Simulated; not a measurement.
## Structures of ZrSb3: which is lowest?

Plane-wave DFT with scalar-relativistic PAW potentials, cutoff 420 eV, Γ-centred meshes chosen by cell and gap, Gaussian smearing with energies taken to zero width. Every cell was relaxed (cell and atoms) in a run of its own, within the symmetry of its start. Functional: PBE.

Relaxed structures (starts from databases or built by putting these elements on another compound's sites):
A. P6_3/mmc, 8 atoms in the computed cell, a = 5.062 Å, c = 9.642 Å; sites (symmetry × multiplicity) Zr -6m2 × 2, Sb -6m2 × 2 + 3m. × 4; start: built
B. Pm-3m, 4 atoms in the computed cell, a = 4.666 Å; sites (symmetry × multiplicity) Zr m-3m × 1, Sb 4/mm.m × 3; start: built
C. Fm-3m, 4 atoms in the computed cell, a = 7.395 Å; sites (symmetry × multiplicity) Zr m-3m × 4, Sb -43m × 8 + m-3m × 4; start: built
D. P6_3/mmc, 8 atoms in the computed cell, a = 6.494 Å, c = 5.571 Å; sites (symmetry × multiplicity) Zr -6m2 × 2, Sb mm2 × 6; start: built

Problem. Rank them by energy. Could pressure change the order?

Solution.
```tsv
structure	group	E − E(lowest) (meV/atom)	V (Å³/atom)	gap on mesh (eV)
A	P6_3/mmc	0.0	26.75	0.00
D	P6_3/mmc	106	25.43	0.00
B	Pm-3m	216	25.40	0.00
C	Fm-3m	254	25.28	0.00
```

A is lowest, 106 meV/atom under D. D is denser by 1.32 Å³/atom, so pressure favours it: ΔE/ΔV, with ΔE in eV and 1 eV/Å³ = 160.2 GPa, gives about 13 GPa for equal enthalpy if both cells were rigid, a rough figure since the two compress differently. Other structures may lie lower than all of these, and vibrations aren't counted.

Spin-orbit coupling is left out, which matters for the bands of heavy elements.

Cost: 4 timed runs behind this (PBE cell relaxation; inputs of 4 to 8 atoms) took 52 s to 4.3 min of wall time each, on one thread of Arm Neoverse V2 or Intel Xeon Platinum 8488C (Sapphire Rapids). Launch command: `dft run input.yaml --threads 1 --pin off --max-ram 2560MiB --backend cpu --events-out ev --progress --plain --runs-dir out`. The hosts were shared, and the program was a development build.
